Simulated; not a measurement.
AgBr in the rocksalt structure, relaxed with r2SCAN. Space group Fm-3m (No. 225), cubic; a = 5.785 Å in the conventional setting, 24.21 Å³ an atom. Ag has 6 Br at 2.89 Å; Br has 6 Ag at 2.89 Å.

The axes x, y and z are those of this cell:
```
CELL_PARAMETERS angstrom
0.00000 2.89273 2.89273
2.89273 0.00000 2.89273
2.89273 2.89273 0.00000
ATOMIC_POSITIONS crystal
Ag 0.00000 0.00000 0.00000
Br 0.50000 0.50000 0.50000
```

Unstrained: With PBE the valence top lies at L and the conduction bottom at Γ, 0.678 eV higher; the smallest vertical gap, at Γ, is 2.529 eV. The r2SCAN gap is indirect, 1.293 eV (L to Γ), below the direct gap of 3.205 eV at Γ. With HSE06 the valence top lies at L and the conduction bottom at Γ, 2.030 eV higher; the smallest vertical gap, at Γ, is 3.774 eV. Meshes: PBE 8×8×8, r2SCAN 8×8×8, HSE06 6×6×6. Strains are changes of length per length, and xy shears are angles. After each strain the atoms were relaxed again with r2SCAN within the symmetry that the strain leaves, so tilts or polar shifts that break it weren't tested; points keep the names that they have in the unstrained zone. Spin-unpolarised throughout; all numbers are computed.

Task: Apply xy shear, engineering strain (angle) +4.09 %. How far does the gap move, against the unstrained cell?

Result: PBE: the gap goes from 0.678 to 0.653 eV (-0.025 eV). r2SCAN: the gap goes from 1.293 to 1.267 eV (-0.026 eV). HSE06: the gap goes from 2.030 to 2.006 eV (-0.024 eV). The r2SCAN energy rises by 0.9 meV an atom.

Task: Apply isotropic -4.56 % on every length. How far does the gap move, against the unstrained cell?

Result: PBE: the gap goes from 0.678 to 0.685 eV (+0.007 eV). r2SCAN: the gap goes from 1.293 to 1.339 eV (+0.046 eV). HSE06: the gap goes from 2.030 to 2.028 eV (-0.002 eV). The r2SCAN energy rises by 77.9 meV an atom.

Task: Estimate what uniaxial +4.25 % along x, other directions held does to the gap.

Result: PBE: the gap goes from 0.678 to 0.580 eV (-0.098 eV). r2SCAN: the gap goes from 1.293 to 1.176 eV (-0.117 eV). HSE06: the gap goes from 2.030 to 1.917 eV (-0.113 eV). The r2SCAN energy rises by 7.5 meV an atom.

Spin-orbit coupling is left out.

The meshes of the hybrids are coarse, so their gaps aren't converged to the digits shown.

Wall time of the runs with 2 atoms in the input: PBE single point (4 runs), 0.57 to 1.3 s each; r2SCAN single point (4 runs), 1.2 to 3.2 s each; HSE06 single point (4 runs), 22 to 50 s each. They ran on 2 to 4 threads (processor not recorded). Launch command of the longest: `dft run input.yaml --threads 2 --pin off --max-ram 2211MiB --backend cpu --events-out ev --progress --plain --runs-dir out`. The times give a sense of scale, and aren't a controlled comparison. The program was a development build.
